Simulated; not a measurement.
Energy ranking of H3Rh structures

Method: DFT PBE, scalar-relativistic, plane waves, PAW. All cells share a 420 eV cutoff and Γ-centred k meshes spaced at most about 0.3 Å⁻¹ (about 0.25 or finer for metals, 2π included). No spin polarisation.

The zero of energy is the elements' standard structures at the same level (H₂ as a molecule); no fitted shifts are applied.

These are static total energies at zero pressure. Larger cells and other orderings weren't all tried, so the list isn't exhaustive. With hydrogen, zero-point motion can shift formation energies by some tens of meV/atom.

Invented guesses were relaxed alike, and ends that match in structure were merged. ΔE counts from the first row. Coordination counts H atoms around Rh (those within 1.25 times the shortest such distance or 1.15 times the sum of covalent radii; a plus sign parts nearer from farther groups). The ends were matched against large subsets of the Crystallography Open Database and the Materials Project, so a missing match doesn't prove that a structure is unreported.

```
#                              reached from             type and space group  atoms  Å³/atom  coordination  ΔE (meV/atom)  gap on mesh (eV)  in databases
1  Fe3Co type (P4/mmm), changed on relaxing    Cu3Au (L1_2), Pm-3m (No. 221)      4      5.7         Rh 12              0              0.00      no match
2                     Na3As type (P6_3/mmc)        Na3As, P6_3/mmc (No. 194)      8      6.1        Rh 5+6             20              0.00      no match
3                               random cell       anti-ReO3, Pm-3m (No. 221)      4      9.2          Rh 6             57              0.00      no match
4               TiAl3 (D0_22) type (I4/mmm)  TiAl3 (D0_22), I4/mmm (No. 139)      4      5.8         Rh 12            144              0.00      no match
5                  BiF3 (D0_3) type (Fm-3m)     BiF3 (D0_3), Fm-3m (No. 225)      4      5.8        Rh 8+6            264              0.00      no match
```

The lowest: Space group Pm-3m (No. 221), cubic, a = 2.836 Å. H has 4 Rh at 2.01 Å and 8 H at 2.01 Å; around Rh lie 12 H at 2.01 Å. Its energy over the elements is +0.22 eV/atom. The separate elements lie lower, so it is unstable against them. An observed structure of this formula, if there is one, may be missing.

```
H Rh
1.0
     2.83593    0.00000    0.00000
     0.00000    2.83593    0.00000
     0.00000    0.00000    2.83593
H Rh
3 1
Direct
  0.50000 0.50000 0.00000
  0.50000 0.00000 0.50000
  0.00000 0.50000 0.50000
  0.00000 0.00000 0.00000
```

The second: Space group P6_3/mmc (No. 194), hexagonal, a = 3.138 Å, c = 5.682 Å. H on a site of symmetry -6m2 is surrounded by 3 Rh at 1.81 Å and 6 H at 2.06 Å; H on a site of symmetry 3m has 1 Rh at 1.87 Å, 7 H at 1.94–2.06 Å and 3 Rh at 2.06 Å; Rh has 5 H at 1.81–1.87 Å and 6 H at 2.06 Å. Counting H atoms around Rh, the first has Rh 12 and the second has Rh 5+6. Cells relaxed within their symmetry can be saddle points. Some types were kept out of the candidates beforehand, so the set may lack a known form.
